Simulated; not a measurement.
input.yaml

```yaml
crystal:
  lattice:
    - [0.0, 3.4214544199, 3.4214544199]
    - [3.4214544199, 0.0, 3.4214544199]
    - [3.4214544199, 3.4214544199, 0.0]
  atoms:
    - { symbol: K, position: [0.0, 0.0, 0.0] }
hamiltonian:
  xc: revpbe
  pseudopotentials:
    kind: paw
    paw:
      K: "pseudopotentials/K.paw"
basis:
  ecutwfc: 420
  fft_grid_basis: typed
kpoints:
  mp_grid: { grid: [13, 13, 13], shift: [0, 0, 0] }
magnetization:
  spin_polarized: false
scf:
  occupations: { method: fermi_dirac, width: 0.1 }
output:
  stress: true
  write_density: true
  write_potential: true
  elf: true
  volumetric_format: npy
```

Terminal output

```
Engine: dft, aarch64-unknown-linux-gnu
Pseudopotentials: kind: paw
Pseudopotential: K, paw, valence charge 9, recommended cutoff 420 eV (normal) 
Functional definition: revPBE
  parameter kappa = 1.245
  parameter beta = 0.06672455060314922
  exchange = pbe_x(kappa = kappa, mu = beta*pi^2/3)
  correlation = pbe_c(beta = beta)
Crystal: 1 atoms, lattice volume = 80.105 Å³
Basis set: ecut = 420 eV, 1471 PW (Γ)
Bands: 9, of which v1, the nominal top of the filled ones, is band 5 counted from 1 (4 counted from 0)
Symmetry: 48 space group operations
Space group: Fm-3m (ITA 225), of the structure as read, at distance tolerance 4.3e-5 Å
k-points: 84 of 2197
Non-local potential: K, projectors of the file, l = 0: 3, l = 1: 2, l = 2: 2
PAW form: soft (Blöchl's): semilocal exchange-correlation on the pseudo side does not see the compensation charge
PAW frozen core: K, regenerated for the run's functional, and the local potential with it (the file was generated under x = pbe(κ = 0.804, μ = 0.2195149727645171), c = pbe(β = 0.06672455060314922))
PAW one-centre angular grid: K, 110 points (default); XC on 64 Gauss nodes
Initial density: superposition of atomic densities (neutral atoms: chi_scale 0, normalization atom), corrected by the library's trained network
Initial wavefunctions: pseudopotential atomic-orbital guess
Functional: x = revpbe(κ = 1.245, μ = 0.2195149727645171), c = pbe(β = 0.06672455060314922)
SCF iter   1: F=—  HF=-1540.893950 eV  |F-HF|=—  |Δ(HF+E_count)|=         —  Δρ=1.21e-3  dr2=5.45e-4  ethr=1.77e-3  ⟨swp⟩=5.0  Hψ=5499  notcnv=0
SCF iter   2: F=—  HF=-1540.893784 eV  |F-HF|=—  |Δ(HF+E_count)|=   1.66e-4  Δρ=6.96e-4  dr2=2.83e-4  ethr=6.06e-6  ⟨swp⟩=2.6  Hψ=1815  notcnv=0
SCF iter   3: F=—  HF=-1540.894000 eV  |F-HF|=—  |Δ(HF+E_count)|=   2.16e-4  Δρ=2.81e-4  dr2=3.72e-5  ethr=3.14e-6  ⟨swp⟩=2.0  Hψ=1134  notcnv=0
SCF iter   4: F=—  HF=-1540.893992 eV  |F-HF|=—  |Δ(HF+E_count)|=   8.10e-6  Δρ=1.26e-4  dr2=7.49e-6  ethr=4.13e-7  ⟨swp⟩=2.0  Hψ=1033  notcnv=0
SCF iter   5: F=—  HF=-1540.893993 eV  |F-HF|=—  |Δ(HF+E_count)|=   6.49e-7  Δρ=3.09e-5  dr2=6.95e-7  ethr=8.32e-8  ⟨swp⟩=2.0  Hψ=1131  notcnv=0
SCF iter   6: F=-1540.893993 eV  HF=-1540.893993 eV  |F-HF|=6.31e-9  |Δ(HF+E_count)|=   7.37e-8  Δρ=5.38e-6  dr2=3.21e-8  ethr=1.11e-9  ⟨swp⟩=5.1  Hψ=3798  notcnv=0
SCF 1 converged in 6 iterations: F = -1540.893993 eV  dr2 = 3.21e-8
SCF converged after 6 iterations
Free energy (F): -1540.893993 eV
Harris-Foulkes:  -1540.893993 eV  (|F-HF|=6.31e-9)
Internal energy: -1540.866539 eV  (E = F + TS)
E sigma→0 (E₀):  -1540.880266 eV
Entropy (-TS):   -0.027454 eV (-27.454 meV/atom)
Fermi energy:    1.538458 eV
--- Per-component energies (eV) ---
  E_band       = -145.778248
  E_kinetic    = 252.278504
  E_local      = -773.272359  (includes V_loc(G=0)·N_el)
  E_nonlocal   = 12.234036
  E_hartree    = 277.308892
  E_xc         = -134.314903
  E_vxc        = -163.215387  (∫ρ·V_xc dr)
  E_paw        = -784.320587  (= ΣΔE_a)
  E_vpaw       = -28.418703  (= ΣTr[D̂ρ^β])
  E_aug_tail   = -0.000003  (compensation charges beyond the density's cutoff)
  E_ewald      = -390.744023
  E_core_change = -0.036095  (= ΣΔE_core)
  E_smearing   = -0.027454  (= −TS)
  E_closure    = -0.000000  (closes the sum)
  Σ components = -1540.893993   (vs F -1540.893993, Δ=0.00e0)
--- Stress (GPa, compression-positive) ---
        0.003121       0.000000       0.000000
        0.000000       0.003121       0.000000
       -0.000000      -0.000000       0.003121
  P = ⅓ Tr σ = 0.0031 GPa (0.031 kbar)
--- Band table (eV; the first three rows and the last of 84) ---
  k-point 0: bands = ["-30.7386", "-14.1598", "-14.1598", "-14.1598", "-0.4981", "5.6911", "5.6911", "5.6911", "6.8687"]
  k-point 1: bands = ["-30.7385", "-14.1626", "-14.1602", "-14.1602", "-0.4334", "5.4890", "5.7156", "5.7156", "6.8050"]
  k-point 2: bands = ["-30.7381", "-14.1701", "-14.1613", "-14.1613", "-0.2413", "5.0026", "5.7617", "5.7617", "6.6943"]
  k-point 83: bands = ["-30.7355", "-14.1929", "-14.1890", "-14.1771", "2.7391", "3.2691", "3.2729", "4.4795", "7.1663"]
```

Run time: the revPBE equation of state behind this took 2.8 s (wall time) on 2 threads (processor not recorded). The program was a development build.
